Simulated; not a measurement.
Is this MnF2 structure a true minimum?

It was reached by relaxing an invented guess, and it needn't be the stable form of this composition.

Method: DFT PBE, scalar-relativistic, plane waves, PAW. Plane waves to 420 eV, a k mesh through Γ of 10×10×10 on the computed 3-atom cell and Gaussian smearing (0.02 eV); collinear spin from starting moments 4.8 0.0 0.0 μB.

The cell below (3 atoms, space group Fm-3m (No. 225)) is relaxed within its symmetry.

```
Mn F
1.0
     0.00000    2.61798    2.61798
     2.61798    0.00000    2.61798
     2.61798    2.61798    0.00000
Mn F
1 2
Direct
  0.00000 0.00000 0.00000
  0.25000 0.25000 0.25000
  0.75000 0.75000 0.75000
```

For the test a repeat of it with 6 atoms (edges 3.70, 3.70, 6.41 Å) was strained at random (σ = 1.5 % a component), the atoms were moved at random (σ = 0.15 Å), and all was relaxed again on a coarse 6×6×6 mesh (in the run’s order of axes) with 0.10 eV smearing, with no symmetry imposed.

No Hubbard U is applied to the 3d shell of Mn. The magnetic state reached may not be the lowest.

**Question.** Does it come back?

**Answer.** It returns, within 1 meV/atom of the unmoved cell on that mesh and with the same symmetry when read at 0.1 Å (C2/m at 0.01 Å, so small strains and shifts remain). So it is stable against the distortions that fit this cell and that this random move excites. Modes that don't fit the cell aren't tested.

Wall time of the runs, where recorded: PBE single point (6 atoms), 17 s; PBE cell relaxation (2 runs, 3 to 6 atoms), 10 s to 7.9 min each. They ran on one thread of Arm Neoverse V2. Launch command: `dft run input.yaml --threads 1 --pin off --max-ram 3072MiB --backend cpu --events-out ev --progress --plain --runs-dir out`. This isn't a like-for-like benchmark. The hosts were shared, and the program was a development build.
